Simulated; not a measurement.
# Energy ranking of CdSe4 structures

Computed with DFT PBE, scalar-relativistic, plane waves, PAW. Settings: cutoff 420 eV, Γ-centred meshes spaced at most about 0.3 Å⁻¹, and about 0.25 Å⁻¹ or finer for metals (2π included), Gaussian smearing. No spin polarisation.

Formation energies are uncorrected and refer to the elements' standard structures at the same level.

These are static total energies at zero pressure. Only the structures computed here compete, so a lower one can exist. No dispersion correction is applied, so the spacing and binding between layers, chains or molecules are poorly described (Pmm2, I4/mmm at 28.3 Å³/atom), and this can change margins and order among such cells. Kohn–Sham gaps at this level usually fall short of measured ones. The reference form of Se is held partly by dispersion forces, which this level lacks.

Invented guesses were relaxed alike, and ends that match in structure were merged. ΔE counts from the first row. Coordination counts Se atoms around Cd (those within 1.25 times the shortest such distance or 1.15 times the sum of covalent radii, 1.27 where that leaves under three; a plus sign parts nearer from farther groups). The ends were matched against large subsets of the Crystallography Open Database and the Materials Project, so a missing match doesn't prove that a structure is unreported.

| # | reached from | type and space group | atoms | Å³/atom | coordination | ΔE (meV/atom) | gap on mesh (eV) | in databases |
| --- | --- | --- | --- | --- | --- | --- | --- | --- |
| 1 | a cell proposed by chemical analogy | P2_1/c (No. 14) | 10 | 29.9 | Cd 2+2 | 0 | 0.68 | no match |
| 2 | AgPt4 type (R-3m) | R-3m (No. 166) | 5 | 23.2 | Cd 6 | 24 | 0.00 | no match |
| 3 | random cell | Pmm2 (No. 25) | 5 | 37.0 | Cd 4 | 38 | 0.00 | no match |
| 4 | MnAu4 type (I4/m) | I4/m (No. 87) | 5 | 30.3 | Cd 4 | 61 | 0.00 | no match |
| 5 | random cell | I4/mmm (No. 139) | 5 | 27.8 | Cd 8 | 109 | 0.00 | no match |
| 6 | random cell | I4/mmm (No. 139) | 5 | 27.3 | Cd 8 | 125 | 0.00 | no match |
| 7 | Co4H type (P-3m1) | P-3m1 (No. 164) | 5 | 23.5 | Cd 6 | 166 | 0.00 | no match |
| 8 | PbF4 type (I4/mmm) | I4/mmm (No. 139) | 5 | 28.3 | Cd 4 | 298 | 0.00 | no match |
| 9 | SnI4 type (P-43m) | P-43m (No. 215) | 5 | 26.0 | Cd 4 | 571 | 0.00 | no match |
| 10 | Ni4N type (Pm-3m) | Pm-3m (No. 221) | 5 | 27.7 | Cd 6 | 863 | 0.00 | no match |

The lowest: Space group P2_1/c (No. 14), monoclinic, a = 6.599 Å, b = 5.611 Å, c = 8.401 Å, β = 105.7°. Around Cd lie 2 Se at 2.62 Å and 2 Se at 3.06 Å; around Se on its first site lie 2 Se at 2.37–2.44 Å; around Se on its second site lie 1 Se at 2.37 Å and 1 Cd at 2.62 Å. Its energy over the elements is −0.067 eV/atom. A negative formation energy is needed for stability but isn't enough: competing phases decide. An observed structure of this formula, if there is one, may be missing.

Space group P2_1/c (No. 14). a = 6.599 Å, b = 5.611 Å, c = 8.401 Å, α = 90.00°, β = 105.70°, γ = 90.00°
| atom | site | symmetry | x | y | z |
| --- | --- | --- | --- | --- | --- |
| Cd | 2a | -1 | 0.0000 | 0.5000 | 0.5000 |
| Se | 4e | 1 | 0.6695 | 0.4296 | 0.0850 |
| Se | 4e | 1 | 0.2005 | 0.1956 | 0.8038 |

The second: Space group R-3m (No. 166), trigonal, a = 4.011 Å, c = 24.970 Å. Cd has 6 Se at 2.82 Å; Se on its first site is surrounded by 3 Cd at 2.82 Å and 3 Se at 2.95 Å; around Se on its second site lie 3 Se at 2.72 Å and 3 Se at 2.95 Å. Counting Se atoms around Cd, the first has Cd 2+2 and the second has Cd 6. The first holds Se–Se units of three or more atoms (shortest 2.37 Å); in the second the shortest Se–Se distance is 2.72 Å, near bonding range too. Cells relaxed within their symmetry can be saddle points. Some candidate types were left out of the draw beforehand, so a known form may be missing.
